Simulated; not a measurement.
# ¹¹⁵In NMR of the central transition in In2O3

Cell: an entry of the Crystallography Open Database (COD), its atoms then relaxed with PBE in this cell.

```cif
data_In2O3
_symmetry_space_group_name_H-M 'R-3c:H'
_symmetry_Int_Tables_number 167
_cell_length_a 5.4870
_cell_length_b 5.4870
_cell_length_c 14.5100
_cell_angle_alpha 90.000
_cell_angle_beta 90.000
_cell_angle_gamma 120.000
loop_
_atom_site_label
_atom_site_type_symbol
_atom_site_symmetry_multiplicity
_atom_site_Wyckoff_symbol
_atom_site_fract_x
_atom_site_fract_y
_atom_site_fract_z
In In 12 c 0.0000 0.0000 0.8579
O O 18 e 0.9626 0.3333 0.0833
```

One atom of each set is listed; the run and its k-mesh use a cell of 10 atoms with edges of 5.78, 5.78, 5.78 Å.

Level of theory: DFT, r2SCAN, plane waves and PAW, scalar-relativistic, 500 eV cutoff, Γ-centred 7×7×7 k-points, Fermi–Dirac smearing 0.02 eV.

¹¹⁵In has I = 9/2 and Q = 772.0 mb (Pyykkö 2018); at 23.5 T its Larmor frequency is ν₀ = 220.6 MHz (from the bare nuclear moment; shielding lowers the observed one by a per cent or two). Only the quadrupole interaction is simulated: positions count from each site's isotropic chemical shift, and shift anisotropy, dipolar and J coupling are left out.

Problem. What does the ¹¹⁵In spectrum (static powder) show for each site?

Solution. 

```
site         first shell  C_Q (MHz)     η  P_Q (MHz)  δ_QIS (ppm)  breadth (kHz)
  In  6 O at 2.12–2.26 Å       91.7  0.00       91.7         -240            276
```

δ_QIS = −(ν_Q²/30ν₀²)[I(I+1) − 3/4](1 + η²/3) × 10⁶ ppm with ν_Q = 3|C_Q|/[2I(2I−1)]; it falls as 1/B₀² in ppm, and the breadth as 1/B₀ in kHz.

An axis of threefold or higher order runs through In, so V_zz lies along it and η is zero.

Without spin–orbit coupling (the program notes it for In) the gradients can shift by some per cent, and by up to a factor of two, as the program warns.

Cost: the run behind this (10 atoms in its input) took 11 s (wall time) on 4 threads of Arm Neoverse V2, with a peak memory of 1 GiB. Launch command: `dft run input.yaml --threads 4 --pin off --max-ram 8192MiB --backend cpu --events-out ev --progress --plain --runs-dir out`. The host was shared, and the program was a development build.
